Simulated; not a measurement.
A crystal relaxed with r2SCAN in a PAW code has space group P2/m (No. 10) and a = 5.741 Å, b = 3.553 Å, c = 6.057 Å, β = 91.2°.

```tsv
atom	site	x	y	z
Y	2m	0.7652	0.0000	0.6747
Sc	2n	0.2683	0.5000	0.8325
Xx	2m	0.3483	0.0000	0.6798
Xx	2n	0.6421	0.5000	0.8445
Xx	1a	0.0000	0.0000	0.0000
Xx	1f	0.0000	0.5000	0.5000
```

r2SCAN gives an indirect gap of 4.04 eV, from Γ to Γ–Z (0.79 of the way from Γ); the least direct gap is 4.50 eV at Γ–Z (0.70 of the way from Γ). The HSE06 gap is indirect, 5.19 eV (Γ to Γ–Z (0.79 of the way from Γ)), below the direct gap of 5.58 eV at Γ. With PBE the valence top lies at Γ and the conduction bottom at Γ–Z (0.80 of the way from Γ), 3.58 eV higher; the smallest vertical gap, at Γ–Z (0.70 of the way from Γ), is 4.04 eV. Meshes: r2SCAN 4×8×4, HSE06 4×4×4, PBE 4×8×4. r2SCAN's ε∞ is 4.2, 4.5 and 4.5 along x, y and z.

Question: Which element is Xx?
A. Te
B. Se
C. O
D. S

Answer: C. Xx is O: a 10-atom cell of YScO3 built on A-La2O3 (relaxed group P2/m). Y is surrounded by 7 O at 2.18–2.48 Å; Sc is surrounded by 7 O at 2.01–2.57 Å; O is surrounded by 2 Sc at 2.06 Å and 2 Y at 2.23–2.39 Å; O is surrounded by 2 Sc at 2.01–2.15 Å and 2 Y at 2.18 Å; O is surrounded by 2 Y at 2.36 Å and 4 Sc at 2.57 Å; O is surrounded by 4 Y at 2.48 Å and 2 Sc at 2.51 Å.

(Calculated; spin-unpolarised; the phase may be known or hypothetical.)

Where an edge lies off the special points, it is a point of the mesh or the k point where a search put PBE's edge or least direct gap, reused for the other functionals, whose own edges may lie a little apart; PBE's own value is read along its path and can be a few hundredths of an eV high.

The meshes of the hybrids are coarse, so their gaps aren't converged to the digits shown.

Cost: 7 timed runs behind this (inputs of 10 atoms) took 8.8 s to 3.1 min of wall time each (median 71 s), on 4 threads of Arm Neoverse V2. Among them: PBE band structure, 8.8 s; r2SCAN single point, 15 s; PBE relaxation, 61 s; r2SCAN relaxation, 71 s; HSE06 single point, 3 min. Launch command: `dft run input.yaml --threads 4 --pin off --max-ram 6451MiB --backend cpu --events-out ev --progress --plain --runs-dir out`. The times give a sense of scale, and aren't a controlled comparison. The hosts were shared with other jobs. The program was a development build.
